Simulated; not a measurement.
A single layer of ZnCl$_{2}$ after relaxation (a trial structure of the 1H type):

```yaml
crystal:
  lattice:
    - [3.44502, 0.00000, 0.00000]
    - [-1.72251, 2.98348, 0.00000]
    - [0.00000, 0.00000, 32.00000]
  periodic: [true, true, false]
  atoms:
    - { symbol: Zn, position: [0.00000, 0.00000, 0.50000] }
    - { symbol: Cl, position: [0.33333, 0.66667, 0.54782] }
    - { symbol: Cl, position: [0.33333, 0.66667, 0.45218] }
```

These are results of DFT PBE+D3(BJ), scalar-relativistic, plane waves, PAW, not measurements. Settings: cutoff 420 eV, Γ-centred mesh 9×9×1 on the computed 3-atom cell, Gaussian smearing of 0.02 eV; no spin polarisation. The sheet is isolated along c (Coulomb cut-off).

Q: Estimate the band gap on the sampled k points.

A: 3.56 eV.

Q: Predict the least direct gap.

A: 3.56 eV (the gap is direct).

Q: Estimate the ionisation potential from the Kohn-Sham band edge.

A: 7.67 eV.

Q: Predict the electron affinity from the Kohn-Sham band edge.

A: 4.11 eV.

Q: Estimate the Bader charges (e).

A: Zn1 1.12, Cl2 -0.56, Cl3 -0.56.

Run time: the PBE+D3(BJ) single point behind this (3 atoms in its input) took 46 s (wall time) on one thread (processor not recorded). Launch command: `dft run input.yaml --threads 1 --pin off --max-ram 3072MiB --backend cpu --events-out ev --progress --plain --runs-dir out`. The program was a development build.
